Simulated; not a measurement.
**Cu started on an In site and Cu started on an In site, 3.84 Å apart on the ideal sites in bixbyite In2O3, 80 atoms, charge 0 (first site at 0.534, 0.500, 0.250 in fractions of the cell)**

All numbers come from an electronic-structure code (PAW, plane waves, no spin–orbit coupling) at the single k point (¼, ¼, ¼) without its symmetry partners. The atoms were relaxed with PBEsol in a fixed cell; other functionals are single points on those atoms unless said otherwise. The valence top and gap of the host come from its small cell on a dense mesh, with the band extrema sought between the mesh points, lined up by the mean potential, PBEsol gap 1.04 eV, HSE06 gap 2.59 eV, r²SCAN gap 1.65 eV.

Cell: a = 10.161 Å, b = 10.161 Å, c = 10.161 Å, α = 90.00°, β = 90.00°, γ = 90.00°.

Nearest atoms after relaxation, from the placed atom (for vacancies from the middle of the vacant sites): O at 2.03 Å, O at 2.07 Å, O at 2.07 Å, O at 2.10 Å, O at 2.11 Å, O at 2.16 Å, In at 3.30 Å, In at 3.31 Å.

Chemical potentials μ are those of reference phases of the elements at zero temperature by the same functional (the usual solids, diamond for C, grey Sn, and the molecules H2, N2, O2, F2, Cl2, Br2 and S8).

```csv
functional,E(defect) − E(host) − Σ nμ + q·E_VBM (eV),monopole (eV),alignment (eV),formation energy at E_F = VBM (eV),moment (μB),"wall time, shared host"
PBEsol,7.86,0.00,0.00,7.86,4.0,6 s on NVIDIA GB200 (relaxation)
HSE06,8.62,0.00,0.00,8.62,2.0 (absolute 3.6),72 s on NVIDIA GB200
r²SCAN,7.96,0.00,0.00,7.96,4.0,6.2 s on NVIDIA GB200
```

HSE06 one-electron levels near the gap (the ten most localised at most), from the host's valence top:

| level (eV) | spin | filling | atoms sharing it | element of the atom with most weight |
| --- | --- | --- | --- | --- |
| -0.24 | up | 1.00 | 36.1 | spread |
| -0.18 | down | 1.00 | 36.3 | spread |
| -0.17 | down | 1.00 | 36.1 | spread |
| -0.06 | down | 1.00 | 33.9 | spread |
| -0.01 | up | 1.00 | 18.4 | O |
| 0.02 | down | 1.00 | 18.1 | O |
| 2.02 | down | 0.00 | 4.3 | Cu |
| 2.08 | up | 0.00 | 3.8 | Cu |
| 2.39 | down | 0.00 | 4.2 | Cu |
| 2.61 | down | 0.00 | 3.4 | Cu |

r²SCAN one-electron levels near the gap (the ten most localised at most), from the host's valence top:

```csv
level (eV),spin,filling,atoms sharing it,element of the atom with most weight
-0.18,down,1.00,34.1,spread
-0.13,up,1.00,31.4,spread
-0.07,down,1.00,27.2,spread
-0.02,down,1.00,34.5,spread
0.04,up,1.00,11.2,Cu
0.13,up,1.00,10.9,O
1.07,down,0.00,5.9,Cu
1.26,down,0.00,7.0,Cu
1.54,down,0.00,3.6,Cu
1.74,down,0.00,6.2,Cu
```

PBEsol tends to spread a hole over several anions where a hybrid would trap it on one, and single points on PBEsol atoms lack that distortion.

All elements are taken at their own reference at once; growth conditions shift these energies, within the limits that competing phases set.

One k point and a cell of this size can leave errors of several tenths of an eV in such numbers.
